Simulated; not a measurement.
# AlCu₃N₄ under compression: one row to predict

The structure comes from a generated guess, relaxed at this level; another structure or a mixture of phases may lie lower.

All numbers below come from DFT PBE, scalar-relativistic, plane waves, PAW. Plane waves to 420 eV, an 8×8×8 mesh through Γ for the 8-atom cell and 0.10 eV Gaussian smearing; no spin polarisation.

```cif
data_structure
_symmetry_space_group_name_H-M 'Pm-3m'
_symmetry_Int_Tables_number 221
_cell_length_a 4.1454
_cell_length_b 4.1454
_cell_length_c 4.1454
_cell_angle_alpha 90.000
_cell_angle_beta 90.000
_cell_angle_gamma 90.000
_cell_volume 71.23
loop_
_atom_site_label
_atom_site_type_symbol
_atom_site_symmetry_multiplicity
_atom_site_Wyckoff_symbol
_atom_site_fract_x
_atom_site_fract_y
_atom_site_fract_z
_atom_site_occupancy
Al1 Al 1 b 0.50000 0.50000 0.50000 1
Cu1 Cu 3 d 0.50000 0.00000 0.00000 1
N1 N 3 c 0.50000 0.50000 0.00000 1
N2 N 1 a 0.00000 0.00000 0.00000 1
```

The cell was set to several volumes, with shape and atoms relaxed at each where symmetry leaves them free. Pressure is positive in compression, and energies count from the lowest row. No row has a gap on its mesh.

| row | V (Å³/atom) | P (GPa) | ΔE (meV/atom) |
| --- | --- | --- | --- |
| 1 | 7.836 | 37.10 | 110.1 |
| 2 | 8.103 | ? | ? |
| 3 | 8.370 | 15.50 | 24.4 |
| 4 | 8.637 | 7.11 | 5.8 |
| 5 | 8.904 | 0.00 | 0.0 |
| 6 | 9.171 | -6.02 | 5.1 |
| 7 | 9.438 | -11.13 | 19.5 |
| 8 | 9.795 | -16.74 | 50.7 |

Question: Find B = −V·ΔP/ΔV from rows 4 and 6 and from rows 1 and 3, and from the two its slope B′ and its value B0 at zero pressure.

Answer: Rows 4 and 6 give −(8.637 + 9.171)/2 × (-6.02 − (7.11))/(9.171 − 8.637) = 218.9 GPa at a mean pressure of 0.55 GPa. Rows 1 and 3 give −(7.836 + 8.370)/2 × (15.50 − (37.10))/(8.370 − 7.836) = 327.8 GPa at a mean pressure of 26.30 GPa. So B′ = (327.8 − 218.9)/(26.30 − (0.55)) = 4.23 and B0 = 218.9 − 4.23 × (0.55) = 216.6 GPa. A third-order Birch–Murnaghan fit to all the energies gives B0 = 217.5 GPa and B′ = 4.5.

Question: Estimate the pressure and energy of row 2.

Answer: From row 5, V0 = 8.904 × (1 + (0.00)/216.6) = 8.904 Å³/atom. Murnaghan's form P = (B0/B′)·[(V0/V)^B′ − 1] gives (216.6/4.23) × [(8.904/8.103)^4.23 − 1] = 25.09 GPa; the computed pressure is 25.40 GPa, so the estimate is off by -0.31 GPa. The work of compression from row 3, with the mean of the two pressures, gives ΔE = 24.4 + (25.09 + 15.50)/2 × (8.370 − 8.103)/160.2 × 1000 = 58.2 meV/atom (1 eV/Å³ = 160.2 GPa); the computed value is 58.3 meV/atom.

All volumes keep the k mesh of the relaxed cell. A later test with randomly moved atoms came back to the same energy, though modes that don't fit the test's cell weren't probed.

Wall times with 8 atoms in the input, where recorded: PBE fixed-volume relaxation (7 runs), 65 to 95 s each; PBE cell relaxation (2 runs), 4.3 to 5.5 min each. They ran on one thread of AMD EPYC (Zen 3). Launch command: `dft run input.yaml --threads 1 --pin off --max-ram 2560MiB --backend cpu --events-out ev --progress --plain --runs-dir out`. The times give a sense of scale, and aren't a controlled comparison. The hosts were shared, and the program was a development build.
